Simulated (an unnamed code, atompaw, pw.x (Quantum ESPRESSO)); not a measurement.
# From atom to crystal: PAW (atompaw) potential for P (Z = 15)

* Element: P
* Generator: atompaw 4.2.0.5
* Type: PAW
* Functional: PBE
* Relativity: scalar-relativistic
* Frozen core: [Ne]
* Valence charge: 5
* Reference configuration: 3s2 3p3
* Partial waves: 3s (bound): rc 1.95 bohr; 3s channel at -0.7 Ry: rc 2.35 bohr; 3p (bound): rc 2.35 bohr; 3p channel at 2.1 Ry: rc 2.35 bohr; 3d channel at 0.1 Ry: rc 2.35 bohr; 3d channel at 1.1 Ry: rc 1.80 bohr
* Local potential: troulliermartins scheme with l = 3 at 0 Ry, radius 1.75 bohr
* Core correction: smooth core density matched at 2.30 bohr
* Augmentation charge: sinc compensation charge, radius 2.00 bohr; PAW radius 2.35 bohr; waves and projectors: custom rrkj gramschmidtortho

Atomic tests: cutoffs needed: 10 Ry and 15 Ry (the cutoffs (Ry, on a coarse ladder) from which the occupation-weighted sum of valence levels, in a spherical-Bessel basis at the reference potential, stays within 10 and 1 mRy of its value at 400 Ry); ghost test: no extra level below or beside the all-electron valence levels (s, p, d, f tested) (spherical-Bessel basis up to 400 Ry, 20 bohr box); lowest eigenvalue of the overlap operator: 0.19 (s channel).

Crystal test: fcc P in pw.x 7.5, no spin, 14³ k-points, Fermi–Dirac smearing 0.01 Ry, cutoffs 40/400 Ry. The reference is all-electron LAPW (unnamed code) with the same functional, mesh and smearing; V0 and B0 come from Birch–Murnaghan fits to the pressures at five volumes. Errors are pseudo minus all-electron; Δ is the rms difference of the E(V) curves that follow from these fits, minima aligned, over ±6 % about the mean V0. Mesh and smearing are coarse, so the numbers serve the comparison and aren't converged zero-temperature values; the lattice is a test structure that the element need not adopt.

All-electron: a0 = 3.878 Å (V0 = 14.58 Å³/atom), B0 = 88.9 GPa.

Question: How far does the potential miss the all-electron equation of state?

Answer: mean pressure error (GPa): +0.09; a0 (Å): 3.879; a0 error (%): +0.03; B0 error (%): -0.1; Δ (meV/atom): 0.3.

```
V (Å³/atom)  P all-electron (GPa)  P pseudo (GPa)
     14.029                  3.66            3.76
     14.398                  1.11            1.20
     14.767                 -1.13           -1.05
     15.136                 -3.12           -3.04
     15.505                 -4.89           -4.82
```

Question: At the middle volume, how do free energy and pressure move when the wave cutoff is lowered (ecutrho held at 400 Ry)?

Answer:

```csv
cutoff (Ry),shift of F (meV/atom),shift of P (GPa)
18,+14.2,+0.19
24,+5.2,+0.01
32,+1.0,+0.01
```

Input at the middle volume:

```
&control
  calculation='scf', prefix='x', pseudo_dir='./', outdir='./tmp', tstress=.true., disk_io='low'
/
&system
  ibrav=0, nat=1, ntyp=1, ecutwfc=40, ecutrho=400, nbnd=9,
  occupations='smearing', smearing='fd', degauss=0.01
/
&electrons
  conv_thr=1e-09, mixing_beta=0.4, electron_maxstep=70
/
ATOMIC_SPECIES
P 1.0 P.UPF
CELL_PARAMETERS angstrom
  0.00000000 1.94724573 1.94724573
  1.94724573 0.00000000 1.94724573
  1.94724573 1.94724573 0.00000000
ATOMIC_POSITIONS crystal
P 0.0000 0.0000 0.0000
K_POINTS automatic
14 14 14 0 0 0
```

```bash
pw.x < P.scf.in > P.scf.out
```

Lines of the output:

```
Message from routine setup:
     using ibrav=0 with symmetry is DISCOURAGED, use correct ibrav instead
     lattice parameter (alat)  =       5.2040  a.u.
     unit-cell volume          =      99.6527 (a.u.)^3
     number of electrons       =         5.00
     number of Kohn-Sham states=            9
     kinetic-energy cutoff     =      40.0000  Ry
     charge density cutoff     =     400.0000  Ry
     scf convergence threshold =      1.0E-09
     Exchange-correlation= SLA PW PBX PBC
     number of k points=   104  Fermi-Dirac smearing, width (Ry)=  0.0100
     iteration #  1     ecut=    40.00 Ry     beta= 0.40
     total energy              =     -55.47405647 Ry
     estimated scf accuracy    <       0.00157430 Ry
     iteration #  2     ecut=    40.00 Ry     beta= 0.40
     total energy              =     -55.47403405 Ry
     estimated scf accuracy    <       0.00046135 Ry
     iteration #  3     ecut=    40.00 Ry     beta= 0.40
     total energy              =     -55.47410066 Ry
     estimated scf accuracy    <       0.00000912 Ry
     iteration #  4     ecut=    40.00 Ry     beta= 0.40
     total energy              =     -55.47410882 Ry
     estimated scf accuracy    <       0.00000067 Ry
     iteration #  5     ecut=    40.00 Ry     beta= 0.40
     total energy              =     -55.47410942 Ry
     estimated scf accuracy    <       0.00000024 Ry
     iteration #  6     ecut=    40.00 Ry     beta= 0.40
     total energy              =     -55.47410959 Ry
     estimated scf accuracy    <          1.2E-09 Ry
     iteration #  7     ecut=    40.00 Ry     beta= 0.40
     the Fermi energy is    10.8456 ev
!    total energy              =     -55.47410960 Ry
     estimated scf accuracy    <          9.4E-10 Ry
     smearing contrib. (-TS)   =      -0.00287826 Ry
     The total energy is F=E-TS. E is the sum of the following terms:
     one-electron contribution =       6.22391145 Ry
     hartree contribution      =       0.24226568 Ry
     xc contribution           =      -3.33951018 Ry
     ewald contribution        =     -15.57459138 Ry
     one-center paw contrib.   =     -43.02330691 Ry
     convergence has been achieved in   7 iterations
          total   stress  (Ry/bohr**3)                   (kbar)     P=      -10.46
```

The run at the middle volume (104 k-points, 7 iterations) took about 6.8 s on one core of a shared host (Intel(R) Xeon(R) 6975P-C, 192 threads, 1512 GiB, load 72).
